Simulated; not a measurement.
Method: DFT PBE, scalar-relativistic, plane waves, PAW. Settings: cutoff 420 eV, Γ-centred meshes spaced at most about 0.3 Å⁻¹, and about 0.25 Å⁻¹ or finer for metals (2π included), Gaussian smearing. No spin polarisation.

All energies are static (0 K, no zero-point motion).

Question: Order these relaxed structures of PtSeS4 by energy, lowest first, with the energy over the lowest of them.
A.

Space group P-3m1 (No. 164). a = 3.579 Å, b = 3.579 Å, c = 12.997 Å, α = 90.00°, β = 90.00°, γ = 120.00°
| atom | site | symmetry | x | y | z |
| --- | --- | --- | --- | --- | --- |
| Pt | 1b | -3m. | 0.0000 | 0.0000 | 0.5000 |
| Se | 1a | -3m. | 0.0000 | 0.0000 | 0.0000 |
| S | 2d | 3m. | 0.6667 | 0.3333 | 0.5943 |
| S | 2d | 3m. | 0.6667 | 0.3333 | 0.1126 |

B.

Space group P-43m (No. 215). a = 5.352 Å, b = 5.352 Å, c = 5.352 Å, α = 90.00°, β = 90.00°, γ = 90.00°
| atom | site | symmetry | x | y | z |
| --- | --- | --- | --- | --- | --- |
| Pt | 1a | -43m | 0.0000 | 0.0000 | 0.0000 |
| Se | 1b | -43m | 0.5000 | 0.5000 | 0.5000 |
| S | 4e | .3m | 0.2422 | 0.2422 | 0.2422 |

Answer: A (0 meV/atom), B (615 meV/atom). Counting S atoms around Pt and Se (those within 1.25 times the shortest such distance or 1.15 times the sum of covalent radii, 1.27 where that leaves under three): A has Pt 6, Se 6; B has Pt 4, Se 4. Both come from invented guesses.

No dispersion correction is applied, so the spacing and binding between layers, chains or molecules are poorly described (P-3m1), and this can change margins and order among such cells. These runs have no spin–orbit coupling, which can matter for Pt. Cells relaxed within their symmetry can be saddle points. Some types were kept out of the candidates beforehand, so the set may lack a known form.
